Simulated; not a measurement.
Two free-standing sheets computed with a PAW code: ZrO2 (2H monolayer, relaxed with r2SCAN, a = 3.131 Å); ZrSi2N4 (MoSi2N4-type monolayer, relaxed with r2SCAN, a = 3.041 Å). These are one-electron levels of isolated sheets against the vacuum level; interface dipoles and quasiparticle corrections are left out. All cells are spin-unpolarised, without nuclear motion, and some may be hypothetical.

```csv
level,ZrO2 valence top (eV),ZrO2 conduction bottom (eV),ZrSi2N4 valence top (eV),ZrSi2N4 conduction bottom (eV)
PBE,-8.06,-6.34,-6.30,-5.31
r2SCAN,-8.48,-6.35,-6.62,-5.25
HSE06,-9.30,-6.14,-7.16,-5.16
PBE0,-9.70,-5.79,-7.54,-4.83
```

Problem. Work out the band offsets of the pair with HSE06.

Solution. Valence offset: -7.16 − (-9.30) = 2.14 eV, with ZrSi2N4 on top. Conduction offset: |-6.14 − (-5.16)| = 0.98 eV, with ZrO2 lower.

Problem. Which type of alignment is that, and where do carriers collect?

Solution. Type II: holes collect in ZrSi2N4 and electrons in ZrO2, across an interlayer gap of -6.14 − (-7.16) = 1.02 eV. The levels disagree: PBE type III, r2SCAN type II, HSE06 type II, PBE0 type II.

Problem. What is the lattice mismatch?

Solution. (3.041 − 3.131)/3.131 = -2.9 %, so a stack forms a moiré pattern or strains both layers.

Problem. Do the edges of ZrSi2N4 straddle the water redox levels at pH 0, −4.44 and −5.67 eV?

Solution. The conduction bottom, -5.16 eV, lies 0.72 eV below H⁺/H₂, and the valence top, -7.16 eV, 1.49 eV below O₂/H₂O: no.

Where an edge lies off the special points, it is a point of the mesh or the k point where a search put PBE's edge or least direct gap, reused for the other functionals, whose own edges may lie a little apart; PBE's own value is read along its path and can be a few hundredths of an eV high.

The meshes of the hybrids are coarse, so their gaps aren't converged to the digits shown.

Cost: 12 timed runs behind this (inputs of 3 to 7 atoms) needed 4.8 to 96 s of wall time each (median 17 s), on 2 to 4 threads of AMD EPYC 7R13 (Zen 3) or Arm Neoverse V1, plus one NVIDIA H100 GPU for 4 of the runs. For example: PBE band structure (2 runs), 4.8 to 5.6 s each on 2 to 4 threads; HSE06 single point (2 runs), 25 to 95 s each on 2 to 4 threads, plus one NVIDIA H100 GPU for one of the runs. This isn't a like-for-like benchmark. The hosts were shared, and the program was a development build.
